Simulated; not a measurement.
Trial structures of Be₃CdS₄: starts and ends

The calculation used an electronic-structure code, DFT PBE, scalar-relativistic, plane waves, PAW. All cells share a 420 eV cutoff and Γ-centred k meshes spaced about 0.3 Å⁻¹ or finer (0.25 for metals, 2π included). No spin polarisation in the final relaxations.

Each guess was relaxed in cell and atoms at zero pressure, within the symmetry of its start. All energies are static (0 K, no zero-point motion). Coordination counts S atoms around Be and Cd (those within 1.25 times the shortest such distance or 1.15 times the sum of covalent radii, 1.27 where that leaves under three).

| guess | made from | start group | V start (Å³/atom) | end group | V end (Å³/atom) | coordination at the end | gap on mesh (eV) | E over the lowest end (meV/atom) |
| --- | --- | --- | --- | --- | --- | --- | --- | --- |
| 1 | MnZn3S4 type | P3m1 | 19.2 | ? | ? | ? | ? | ? |
| 2 | a cell proposed by chemical analogy | P-43m | 16.7 | P-43m | 17.1 | Be 4, Cd 4 | 3.25 | 58 |
| 3 | a cell proposed by chemical analogy | P-4m2 | 16.6 | P-4m2 | 16.9 | Be 4, Cd 4 | 2.83 | 16 |
| 4 | a cell proposed by chemical analogy | Pmn2_1 | 16.7 | Pmn2_1 | 16.9 | Be 4, Cd 4 | 3.22 | 0 |
| 5 | a cell proposed by chemical analogy | I-42m | 16.7 | I-42m | 16.9 | Be 4, Cd 4 | 3.20 | 18 |

Guess 1 as it starts:

```yaml
crystal:
  lattice:
    - [3.78281, 0.00000, 0.00000]
    - [-1.89140, 3.27601, 0.00000]
    - [0.00000, 0.00000, 12.41158]
  atoms:
    - { symbol: Be, position: [0.00000, 0.00000, 0.74948] }
    - { symbol: Be, position: [0.33333, 0.66667, 0.99704] }
    - { symbol: Be, position: [0.33333, 0.66667, 0.50248] }
    - { symbol: Cd, position: [0.00000, 0.00000, 0.24801] }
    - { symbol: S, position: [0.00000, 0.00000, 0.05881] }
    - { symbol: S, position: [0.00000, 0.00000, 0.56355] }
    - { symbol: S, position: [0.33333, 0.66667, 0.31740] }
    - { symbol: S, position: [0.33333, 0.66667, 0.81123] }
```

Question: Fill in the missing row: what does this guess relax into, and where does it rank?

Answer: It ends in Be and Cd ordered on wurtzite sites, space group P3m1 (No. 156), with a = 3.587 Å, c = 12.183 Å, 17.0 Å³/atom and a gap of 1.92 eV; its coordination is Be 4, Cd 4. It lies 67 meV/atom over the lowest end, above guess 2 and so the highest of the set. Counting S atoms around Be and Cd, this end and the lowest (guess 4) both have Be 4, Cd 4.

```cif
data_structure
_symmetry_space_group_name_H-M 'P3m1'
_symmetry_Int_Tables_number 156
_cell_length_a 3.5866
_cell_length_b 3.5866
_cell_length_c 12.1832
_cell_angle_alpha 90.000
_cell_angle_beta 90.000
_cell_angle_gamma 120.000
_cell_volume 135.73
loop_
_atom_site_label
_atom_site_type_symbol
_atom_site_symmetry_multiplicity
_atom_site_Wyckoff_symbol
_atom_site_fract_x
_atom_site_fract_y
_atom_site_fract_z
_atom_site_occupancy
Be1 Be 1 a 0.00000 0.00000 0.74803 1
Be2 Be 1 b 0.33333 0.66667 0.97762 1
Be3 Be 1 b 0.33333 0.66667 0.51996 1
Cd1 Cd 1 a 0.00000 0.00000 0.23937 1
S1 S 1 a 0.00000 0.00000 0.03341 1
S2 S 1 a 0.00000 0.00000 0.57550 1
S3 S 1 b 0.33333 0.66667 0.34923 1
S4 S 1 b 0.33333 0.66667 0.80488 1
```

Energies over the elements count from the elements' standard structures at the same level, with no fitted energy shifts.

Question: Is the lowest end bound against the elements?

Answer: Yes: its formation energy is −0.914 eV/atom. It lies below the elements, which doesn't yet make it stable against other compounds or structures.

Kohn–Sham gaps at this level usually fall short of measured ones. The reference form of S is held partly by dispersion forces, which this level lacks. With atoms moved at random, Pmn2_1, P-4m2 and I-42m came back. Without a clear test, and held by symmetry: P-43m and P3m1. A lower structure may well exist outside this small set. Some structure types and database cells were kept out of the candidates from the start, so a known form may be missing.

All five ends keep Be and Cd tetrahedral and have nearly equal volumes, so neither coordination number nor packing explains the energy order. The likely cause is size mismatch: Cd–S bonds are much longer than Be–S bonds. In the P3m1 end, whole Cd and Be layers must share one in-plane lattice, which stretches the Be–S bonds within the layers and compresses those around Cd. Pmn2_1 probably accommodates the two bond lengths better through sulfur displacements and tilted tetrahedra, whereas cubic P-43m leaves little such freedom.

The gap doesn't follow the energy, since P-43m has the widest gap but lies 58 meV/atom up. The much smaller gap of P3m1 suggests that the continuous Cd layer broadens and lowers the Cd s-derived conduction states, though the polar stacking may also contribute.

The negative formation energy mainly reflects the strength of metal–sulfur bonding; because Be and Cd are isovalent but very different in size, separation into BeS and CdS remains a plausible outcome that these energies don't test.

Timing: 10 of the runs behind this (PBE cell relaxation; inputs of 8 to 16 atoms) took 6.9 s to 4 min of wall time each (median 44 s), on one thread of AMD EPYC 7R43 (Zen 3). Launch command: `dft run input.yaml --threads 1 --pin off --max-ram 2560MiB --backend cpu --events-out ev --progress --plain --runs-dir out`. The hosts were shared, so the times are rough. The program was a development build.
